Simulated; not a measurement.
## Settings compared: Ba2MgIrO6

The command:

```bash
dft run input.yaml --threads 1 --pin off --max-ram 2560MiB --backend cpu --events-out ev --progress --plain --runs-dir out
```

Input:

```yaml
crystal:
  lattice:
    - [0.0, 3.993648, 3.993648]
    - [3.993648, 0.0, 3.993648]
    - [3.993648, 3.993648, 0.0]
  atoms:
    - { symbol: Ba, position: [0.25, 0.25, 0.25] }
    - { symbol: Ba, position: [0.75, 0.75, 0.75] }
    - { symbol: Ir, position: [0.0, 0.0, 0.0] }
    - { symbol: O, position: [0.7575, 0.2425, 0.2425] }
    - { symbol: O, position: [0.2425, 0.7575, 0.2425] }
    - { symbol: O, position: [0.2425, 0.7575, 0.7575] }
    - { symbol: O, position: [0.7575, 0.2425, 0.7575] }
    - { symbol: O, position: [0.2425, 0.2425, 0.7575] }
    - { symbol: O, position: [0.7575, 0.7575, 0.2425] }
    - { symbol: Mg, position: [0.5, 0.5, 0.5] }
  symmetry: { tolerance: 0.0003 }
kpoints:
  mp_grid: { grid: [4, 4, 4], shift: [0, 0, 0] }
magnetization:
  spin_polarized: false
scf:
  occupations: { method: fermi_dirac }
hamiltonian:
  pseudopotentials: { kind: paw }
  xc: pbe
basis:
  ecutwfc: 420
output:
  forces: true
  stress: true
  eigenvalues: true
```

Origin of the cell: a known structure type with other elements, at an estimated volume, so it need not be a known compound.

The smearing width isn't typed, so it takes its default of 0.1 eV.

Output of this run (shortened):

```
Pseudopotentials: kind: paw
Pseudopotential: Ba, paw, valence charge 10, recommended cutoff 420 eV (normal), Ba.paw
Pseudopotential: Ir, paw, valence charge 17, recommended cutoff 420 eV (normal), Ir.paw
Pseudopotential: O, paw, valence charge 6, recommended cutoff 420 eV (normal), O.paw
Pseudopotential: Mg, paw, valence charge 10, recommended cutoff 420 eV (normal), Mg.paw
Functional definition: PBE
  exchange = pbe_x(kappa = kappa, mu = beta*pi^2/3)
  correlation = pbe_c(beta = beta)
Crystal: 10 atoms, lattice volume = 127.391 Å³
Basis set: ecut = 420 eV, 2445 PW (Γ), exchange–correlation on 80×80×80 points (8 copies of the dense FFT grid, shifted against one another)
Bands: 52, of which v1, the nominal top of the filled ones, is band 42 counted from 1 (41 counted from 0)
Symmetry: 48 space group operations
[… 10 lines left out …]
Initial density: superposition of atomic densities (neutral atoms: chi_scale 0, normalization atom), corrected by the library's trained network
Functional: x = pbe(κ = 0.804, μ = 0.219515), c = pbe(β = 0.066725)
SCF iter   1: F=—  HF=-29168.455525 eV  Δρ=2.48e-3  dr2=1.81e-2  defer=15
SCF iter   2: F=—  HF=-29168.454186 eV  Δρ=1.41e-3  dr2=7.44e-3  defer=18
SCF iter   3: F=—  HF=-29168.453250 eV  Δρ=5.67e-4  dr2=3.31e-4  defer=18
SCF iter   4: F=—  HF=-29168.453173 eV  Δρ=1.47e-4  dr2=4.23e-5  defer=18
SCF iter   5: F=—  HF=-29168.453203 eV  Δρ=5.66e-5  dr2=4.66e-6  defer=18
SCF iter   6: F=—  HF=-29168.453203 eV  Δρ=1.32e-5  dr2=3.46e-7  defer=18
SCF iter   7: F=-29168.453203 eV  HF=-29168.453203 eV  Δρ=4.79e-6  dr2=4.90e-8
SCF 1 converged in 7 iterations: F = -29168.453203 eV  dr2 = 4.90e-8
SCF converged after 7 iterations
Free energy (F): -29168.453203 eV
Harris-Foulkes:  -29168.453203 eV  (|F-HF|=3.44e-8)
Internal energy: -29168.213707 eV  (E = F + TS)
E sigma→0 (E₀):  -29168.333455 eV
Entropy (-TS):   -0.239495 eV (-23.950 meV/atom)
Fermi energy:    11.620395 eV
--- Per-component energies (eV) ---
  E_band       = -504.110913
  E_kinetic    = 2094.292336
  E_local      = -5878.643661  (includes V_loc(G=0)·N_el)
  E_nonlocal   = 569.696703
  E_hartree    = 2216.723414
  E_xc         = -1081.273535
  E_vxc        = -1181.069734  (∫ρ·V_xc dr)
  E_paw        = -20913.662034  (= ΣΔE_a)
  E_vpaw       = -541.860489  (= ΣTr[D̂ρ^β])
  E_aug_tail   = 0.014711  (compensation charges beyond the density's cutoff)
  E_ewald      = -6175.361641
  E_smearing   = -0.239495  (= −TS)
  Σ components = -29168.453203   (vs F -29168.453203, Δ=0.00e0)
--- Forces (eV/Å), atoms counted from 1 ---
  atom   1  Ba     0.000000    -0.000000    -0.000000
  atom   2  Ba    -0.000000     0.000000    -0.000000
  atom   3  Ir    -0.000000    -0.000000    -0.000000
[… 2 lines left out …]
  atom   6  O     -0.065404     0.000000     0.000000
  atom   7  O     -0.000000    -0.065404     0.000000
  atom   8  O     -0.000000    -0.000000     0.065404
  atom   9  O      0.000000    -0.000000    -0.065404
  atom  10  Mg     0.000000    -0.000000     0.000000
  max |Σ_I F_I| component: 4.02e-17 eV/Å
--- Stress (GPa, compression-positive) ---
        7.601741       0.000000       0.000000
        0.000000       7.601741      -0.000000
        0.000000      -0.000000       7.601741
  P = ⅓ Tr σ = 7.6017 GPa (76.017 kbar)
```

The same input was run again with these changes:

1. `hamiltonian.pseudopotentials` { kind: paw } → { kind: paw, source: jth }
2. `scf.lower_state_search` default → light; `total_charge` default → 1
3. `basis.ecutrho_ratio` default → 6
4. `crystal.lattice` scaled; `scf.max_iter` default → 100

| run | end | SCF iterations | P (GPa) | max force component (eV/Å) | moment (μB) | ΔE(σ→0) (meV/atom) |
| --- | --- | --- | --- | --- | --- | --- |
| base | converged | 7 | 7.60 | 0.065 | – | 0 |
| 1 | converged | 10 | 9.11 | 0.112 | – | – |
| 2 | converged | 9 | – | 0.852 | – | – |
| 3 | converged | 7 | 7.60 | 0.065 | – | 0.00 |
| 4 | converged | 15 | -2.95 | 0.073 | – | – |

Energies are compared only where functional, datasets, charge and starting cell are the same.

Not properties of the system: run 4 (a lattice typed in bohr).

Caveats of the base run: no moments, though an odd count or open d shells may carry them; no spin-orbit coupling, though heavy elements are present; the k mesh is coarse if the cell is a metal.

Run 1: the cutoff lies below the datasets' advice.
Run 2: charged cell with a uniform background, whose pressure depends on convention.

The base run ran for 3.9 s of wall time on 1 CPU thread(s) of a shared host, from the program's own first density.
